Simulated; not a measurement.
# A Si vacancy and a C vacancy, 7.78 Å apart on the ideal sites in 4H-SiC, 94 atoms, charge 0 (k site)

All numbers come from an electronic-structure code (PAW, plane waves, no spin–orbit coupling) at the single k point (¼, ¼, ¼) without its symmetry partners. The atoms were relaxed with PBEsol in a fixed cell; other functionals are single points on those atoms unless said otherwise. The valence top and gap of the host come from its small cell on a dense mesh, with the band extrema sought between the mesh points, lined up by the mean potential, PBEsol gap 2.12 eV, r²SCAN gap 2.60 eV.

Cell: a = 9.234 Å, b = 10.663 Å, c = 10.076 Å, α = 90.00°, β = 90.00°, γ = 90.00°.

Nearest atoms after relaxation, from the placed atom (for vacancies from the middle of the vacant sites): Si at 0.93 Å, C at 0.94 Å, Si at 2.37 Å, C at 2.37 Å, Si at 2.37 Å, C at 2.37 Å, C at 2.37 Å, Si at 2.38 Å.

Chemical potentials μ are those of reference phases of the elements at zero temperature by the same functional (the usual solids, diamond for C, grey Sn, and the molecules H2, N2, O2, F2, Cl2, Br2 and S8).

```
functional  E(defect) − E(host) − Σ nμ + q·E_VBM (eV)  monopole (eV)  alignment (eV)  formation energy at E_F = VBM (eV)  moment (μB)            wall time, shared host
    PBEsol                                      11.63           0.00            0.00                               11.63  0 (no spin)  12 s on NVIDIA H100 (relaxation)
    r²SCAN                                      12.30           0.00            0.00                               12.30  0 (no spin)               10 s on NVIDIA H100
```

r²SCAN one-electron levels near the gap (the ten most localised at most), from the host's valence top:

| level (eV) | spin | filling | atoms sharing it | element of the atom with most weight |
| --- | --- | --- | --- | --- |
| -0.27 | both | 2.00 | 15.4 | C |
| 0.87 | both | 2.00 | 8.8 | C |
| 1.13 | both | 1.97 | 6.1 | C |
| 1.21 | both | 0.03 | 9.1 | C |
| 1.80 | both | 0.00 | 10.1 | Si |
| 1.98 | both | 0.00 | 11.8 | Si |
| 2.10 | both | 0.00 | 12.1 | Si |

The runs had no spin polarisation though PBEsol leaves holes or close levels at the Fermi level; a state of higher spin may be lower.

All elements are taken at their own reference at once; growth conditions shift these energies, within the limits that competing phases set.

One k point and a cell of this size can leave errors of several tenths of an eV in such numbers.

Creating this separated vacancy pair is very costly, at 11.63 eV with PBEsol and 12.30 eV with r²SCAN, as expected when two sets of strong Si–C bonds are broken and the vacancies are too far apart to share the cost by removing a common bond. The gap levels follow electronegativity: the carbon-dominated states at 0.87 and 1.13 eV are filled, while the silicon-dominated ones from 1.80 eV upwards are empty. Carbon dangling bonds surround a silicon vacancy and silicon dangling bonds a carbon vacancy, so this order suggests electron transfer from the carbon vacancy to the silicon vacancy, giving an internally compensated pair despite the overall neutrality. The carbon-dominated levels at 1.13 and 1.21 eV probably derive from the silicon vacancy's split triply degenerate shell, where exchange would favour parallel spins; their nearly complete pairing here is therefore no evidence for a singlet ground state. Whether the vacancies attract each other remains open without the energies of the isolated vacancies.
